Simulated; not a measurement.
## Defects and dopants in LuSi2Ru2

Calculated with a plane-wave PAW code (scalar-relativistic, PAW set soft_2), not measured. The host crystal, relaxed (Kohn–Sham gap 0.00 eV):

Space group I4/mmm (No. 139). a = 4.113 Å, b = 4.113 Å, c = 9.395 Å, α = 90.00°, β = 90.00°, γ = 90.00°
```csv
atom,site,symmetry,x,y,z
Lu,2a,4/mmm,0.0000,0.0000,0.0000
Ru,4d,-4m2,0.0000,0.5000,0.2500
Si,4e,4mm,0.0000,0.0000,0.3705
```

Atoms are relaxed in small periodic supercells at the host's cell. Formation energies are those of the neutral defect, with atoms from and to the elements' standard states and no corrections; they are left out where an element with a U changes, an open 4f shell is known to end too high at times, atoms moved far or the cell holds a carrier in a band. Distances are those to the atoms of the nearest element, out to 1.25 times the shortest (mean and range); atoms of other elements can lie among them. They are left out where the atom moved off its site or the cell is too small to hold the shell. Moments under 0.05 μB aren't shown.

```
        defect  method  host atoms  formation energy (eV)  nearest element, host → defect (Å)  notes
F interstitial  PBEsol          25                      ?                                   –    b c
    Si vacancy  PBEsol          25                   4.45    4 Ru: 2.35 → 2.17 (1.99 to 2.25)      b
    Lu vacancy  PBEsol          25                   4.98                   8 Ru: 3.12 → 3.13      a
```

Notes: a, atoms kept the symmetry of the start, so a distorted state could lie lower; b, one start alone; c, one start site alone, and another structure may lie lower.

**Question.** Fill in the withheld row.

**Answer.** formation energy (eV): -1.68.

Among the PBEsol rows the formation energy rises in the order F interstitial (-1.68), Si vacancy (4.45), Lu vacancy (4.98).

Caveats: small cells.

Wall-clock times, where recorded: PBEsol single point (3 runs, 25 atoms), 3.8 to 7 s each; PBEsol cell relaxation (3 runs, 5 atoms), 22 to 36 s each; PBEsol relaxation (3 runs, 24 to 26 atoms), 14 s to 8 min each. They ran on 8 threads of various AMD EPYC and Intel Xeon processors. Launch command: `dft run input.yaml --threads 8 --pin off --max-ram 14336MiB --backend cpu --events-out ev --progress --plain --runs-dir out`. The times give a sense of scale, and aren't a controlled comparison. The machines were shared, and the program was a development build.
